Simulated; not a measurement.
# TiGa: the cost of one run

Computed with an electronic-structure code (DFT PBE, scalar-relativistic, plane waves, PAW, unless a step's input says otherwise).

## 1. The system as given

It takes space group P4/mmm (No. 123, tetragonal). The conventional cell has a = 2.796 Å, b = 2.796 Å, c = 3.953 Å, α = 90.00°, β = 90.00°, γ = 90.00°. Ti (site symmetry 4/mmm) is surrounded by 8 Ga at 2.80 Å and 4 Ti at 2.80 Å. Ga (site symmetry 4/mmm) is surrounded by 8 Ti at 2.80 Å and 4 Ga at 2.80 Å.

As a file:

```xyz
2
Lattice="2.7960 0.0000 0.0000 0.0000 2.7960 0.0000 0.0000 0.0000 3.9529" Properties=species:S:1:pos:R:3 pbc="T T T"
Ti    1.3980    1.3980    1.9764
Ga    0.0000    0.0000    0.0000
```

This is candidate A: structure listed in a database for this formula (P4/mmm, No. 123).

(A quick probe on a coarse mesh, which set the mesh and smearing, is not shown.)

## 3. Relaxing cell and atoms (candidate A)

Contents of input.yaml:

```yaml
crystal:
  lattice:
    - [2.7959607906, 0.0, 0.0]
    - [0.0, 2.7959607906, 0.0]
    - [0.0, 0.0, 3.95288802]
  atoms:
    - { symbol: Ti, position: [0.5, 0.5, 0.5] }
    - { symbol: Ga, position: [0.0, 0.0, 0.0] }
basis:
  ecutwfc: 420
kpoints:
  mp_grid: { grid: [20, 20, 14] }
hamiltonian:
  xc: pbe
scf:
  occupations: { method: gaussian, width: 0.1 }
output:
  forces: true
  stress: true
  eigenvalues: true
relax:
  adjacent_minimum: "off"
  f_tol: 0.01
  max_steps: 80
  cell: { stress_tol: 0.05 }
```

Started as:

```sh
$ dft run input.yaml --threads 1 --pin off --max-ram 2560MiB --backend cpu --events-out ev --progress --plain --runs-dir out
```

Q: Estimate wall time and peak memory on 1 thread of Intel Xeon Platinum 8488C (Sapphire Rapids), shared host.

About 50 s, with a peak of 0.62 GiB.
